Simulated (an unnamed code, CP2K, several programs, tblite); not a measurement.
Energy against volume for ZnF2 in the fluorite structure, at fixed shape and fractional coordinates, computed by several methods (PBE and r2SCAN, where shown, with plane waves in the unnamed code); the cell shown is that of r2SCAN. It is cubic, Fm-3m (No. 225); conventional cell a = 4.985 Å, 10.33 Å³ an atom. Around Zn lie 8 F at 2.16 Å; around F lie 4 Zn at 2.16 Å. All values are calculated for a non-magnetic cell, which may be hypothetical. Energies count from each curve's lowest point; fits are third-order Birch-Murnaghan.

```cif
data_structure
_symmetry_space_group_name_H-M 'Fm-3m'
_symmetry_Int_Tables_number 225
_cell_length_a 4.9853
_cell_length_b 4.9853
_cell_length_c 4.9853
_cell_angle_alpha 90.000
_cell_angle_beta 90.000
_cell_angle_gamma 90.000
_cell_volume 123.90
loop_
_atom_site_label
_atom_site_type_symbol
_atom_site_symmetry_multiplicity
_atom_site_Wyckoff_symbol
_atom_site_fract_x
_atom_site_fract_y
_atom_site_fract_z
_atom_site_occupancy
Zn1 Zn 4 a 0.00000 0.00000 0.00000 1
F1 F 8 c 0.25000 0.75000 0.75000 1
```

GFN2-xTB (tblite), on the shape of the cell shown, as a cluster of 96 atoms at the zone centre:
```csv
V (Å³/atom),E (meV/atom)
9.086,35.27
9.706,7.17
10.325,0.00
10.945,9.35
11.564,31.57
```
V₀ = 10.26 Å³ an atom and B₀ = 72 GPa.

Q: PBE/DZVP (CP2K), on the shape of the cell shown, gives
```csv
V (Å³/atom),E (meV/atom)
9.086,172.94
9.706,69.71
10.325,16.92
10.945,0.00
11.564,9.21
```
What equilibrium volume and bulk modulus follow?

A: V₀ = 11.00 Å³ an atom and B₀ = 115 GPa.

Q: r2SCAN, on the shape of its own relaxed cell, gives
```tsv
V (Å³/atom)	E (meV/atom)
9.706	18.12
10.015	4.28
10.325	0.00
10.635	3.76
10.945	14.35
```
What equilibrium volume and bulk modulus follow?

A: V₀ = 10.33 Å³ an atom and B₀ = 139 GPa.

Q: PBE, on the shape of its own relaxed cell, gives
```
V (Å³/atom)  E (meV/atom)
     10.258         15.77
     10.586          3.59
     10.913          0.00
     11.241          3.15
     11.568         12.47
```
What equilibrium volume and bulk modulus follow?

A: V₀ = 10.91 Å³ an atom and B₀ = 115 GPa.

light PBE (260 eV and a coarse mesh), on the shape of the cell shown:
```
V (Å³/atom)  E (meV/atom)
      9.499        119.14
      9.912         12.56
     10.325          0.00
     10.738          7.71
     11.151         59.81
     11.564         25.83
```
The points scatter about the fit by more than 0.3 meV an atom, since at so low a cutoff the number of plane waves jumps with the volume, so no fit is quoted.

Wall-clock times, where recorded: PBE single point in the unnamed code (11 runs, 3 atoms), 0.32 to 0.68 s each on 2 threads; r2SCAN single point in the unnamed code (5 runs, 3 atoms), 1.7 to 1.9 s each on 2 threads. They ran on Arm Neoverse V1. The hosts were shared, so the times are rough. The unnamed code was a development build.
